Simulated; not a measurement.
Method: DFT PBE, scalar-relativistic, plane waves, PAW. All cells share a 420 eV cutoff and Γ-centred k meshes spaced at most about 0.3 Å⁻¹ (about 0.25 or finer for metals, 2π included). No spin polarisation in the final relaxations.

Each of these unrelaxed guesses is relaxed in cell and atoms within its symmetry. A guess keeps its type if space group and coordination stay and the shape of the cell changes little (axis ratios within about 15 %, angles within 6°); the volume may change.

1. MnB5 (collinear spin from parallel moments)

```
Mn B
1.0
     0.00000    2.95640    2.95640
     2.95640    0.00000    2.95640
     2.95640    2.95640    0.00000
Mn B
1 5
Direct
  0.00000 0.00000 0.00000
  0.25000 0.25000 0.25000
  0.12500 0.62500 0.62500
  0.62500 0.62500 0.62500
  0.62500 0.12500 0.62500
  0.62500 0.62500 0.12500
```

2. Na3TlC

```
Na Tl C
1.0
     4.31086    0.00000    0.00000
     0.00000    4.31086    0.00000
     0.00000    0.00000    4.64042
Na Tl C
3 1 1
Direct
  0.50000 0.50000 0.95090
  0.50000 0.00000 0.47420
  0.00000 0.50000 0.47420
  0.50000 0.50000 0.52510
  0.00000 0.00000 0.00000
```

3. CsBe3Ag

```
Cs Be Ag
1.0
     4.03667    0.00000    0.00000
     0.00000    4.03667    0.00000
     0.00000    0.00000    6.34394
Cs Be Ag
1 3 1
Direct
  0.00000 0.00000 0.00000
  0.00000 0.50000 0.50000
  0.50000 0.00000 0.50000
  0.50000 0.50000 0.50000
  0.00000 0.00000 0.50000
```

4. BaHf3H2

```
Ba Hf H
1.0
     3.27577    0.00000    0.00000
     0.00000    3.27577    0.00000
     0.00000    0.00000    9.91784
Ba Hf H
1 3 2
Direct
  0.50000 0.50000 0.00000
  0.00000 0.00000 0.83907
  0.00000 0.00000 0.16093
  0.00000 0.00000 0.50000
  0.50000 0.50000 0.32482
  0.50000 0.50000 0.67518
```

Question: Which keep their type?

Answer: Guesses 1 and 3 keep their type.

```json
{"guess": "1", "kept": "yes", "start group": "F-43m", "end group": "F-43m", "V start (Å³/atom)": "8.6", "V end": "6.4", "b/a and c/a, end over start": "1.00, 1.00", "nearest neighbours start": "B 6/16, Mn 16", "nearest neighbours end": "B 6/16, Mn 16"}
{"guess": "2", "kept": "no", "start group": "P4mm", "end group": "P4mm", "V start (Å³/atom)": "17.2", "V end": "28.3", "b/a and c/a, end over start": "1.00, 2.12", "nearest neighbours start": "C 12, Na 1/2, Tl 5", "nearest neighbours end": "C 4, Na 6/9, Tl 5"}
{"guess": "3", "kept": "yes", "start group": "P4/mmm", "end group": "P4/mmm", "V start (Å³/atom)": "20.7", "V end": "27.3", "b/a and c/a, end over start": "1.00, 1.00", "nearest neighbours start": "Ag 4, Be 4, Cs 2", "nearest neighbours end": "Ag 4, Be 4, Cs 2"}
{"guess": "4", "kept": "no", "start group": "P4/mmm", "end group": "P4/mmm", "V start (Å³/atom)": "17.7", "V end": "18.9", "b/a and c/a, end over start": "1.00, 1.26", "nearest neighbours start": "Ba 10, H 9, Hf 9/12", "nearest neighbours end": "Ba 2, H 4, Hf 4/6"}
```

Neighbours count within 15 % of an atom's shortest distance; end groups are read at 0.02 Å (0.05 Å in metals).

Spin–orbit coupling, which can matter for Hf and Tl, is left out. Trial moments died out on the coarse mesh in MnB5 F-43m; another magnetic start might hold. Cells relaxed within their symmetry can be saddle points.

In counts of neighbours, a slash parts the counts of unlike sites.

Wall time of the runs, where recorded: PBE single point (6 atoms), 14 s; PBE cell relaxation (4 runs, 5 to 6 atoms), 28 s to 3.9 min each. They ran on one thread of various AMD EPYC, Arm Neoverse and Intel Xeon processors. Launch command: `dft run input.yaml --threads 1 --pin off --max-ram 2560MiB --backend cpu --events-out ev --progress --plain --runs-dir out`. The times give a sense of scale, and aren't a controlled comparison. The hosts were shared, so the times are rough. The program was a development build.
